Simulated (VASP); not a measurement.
Runs of VASP 6.6.1 on Te2Pt. Symmetry: Fm-3m, No. 225, cubic system. Conventional cell: a = 6.699 Å, b = 6.699 Å, c = 6.699 Å, α = 90.00°, β = 90.00°, γ = 90.00°. Pt (site symmetry m-3m) is surrounded by 8 Te at 2.90 Å. Te (site symmetry -43m) is surrounded by 4 Pt at 2.90 Å. Measurements of this composition are mostly on another form, of space group No. 164.

| spin | U | fixed moment (μB) | gap on the mesh (eV) | pressure (GPa) | moment (μB) |
| --- | --- | --- | --- | --- | --- |
| collinear, ferromagnetic start | Pt d U = 5 eV | 0 | - | -3.2 | 0.00 |
| collinear, zero start | Pt d U = 5 eV | - | none | -3.2 | 0.00 |
| non-collinear, random start | Pt d U = 5 eV | - | none | -3.0 | 0.44 |
| collinear, ferromagnetic start | Pt d U = 5 eV | - | none | -3.0 | 0.44 |
| collinear, ferromagnetic start | Pt d U = 8 eV | 3 | - | 0.2 | 3.00 |
| collinear, random start | Pt d U = 5 eV | - | none | -3.0 | 0.44 |
| collinear, ferromagnetic start | Pt d U = 8 eV | - | none | (a) | 0.00 |

Alike in all rows: task single point; level PBEsol+U; potentials or basis VASP PAW PBE potentials, release 64 (Pt, Te); cell as given; k mesh 5 × 5 × 5; cutoff (eV) 520; smearing gaussian 0.05 eV.

Fill in the values left out.

(a) -5.2.

Caveats: the PAW data sets were made with another functional, which shifts forces and pressure a little; the U is typed as a test and isn't derived for this compound; the total moment is fixed, so each spin has its own Fermi level (some runs); the moment is held away from its start (some runs).

A k mesh can miss the band edges, and the runs leave out spin-orbit coupling on Pt, Te.

A gap of «none» marks a metal or a gap under the smearing width.

Timing: 7 timed runs behind this (PBEsol+U single point; inputs of 3 atoms) took 39 s to 9.8 min of wall time each (median 48 s), on one MPI rank of Intel Xeon Platinum 8488C (Sapphire Rapids). Launch command of the longest: `mpirun -np 1 vasp_ncl > vasp.out`. The hosts were shared with other jobs.
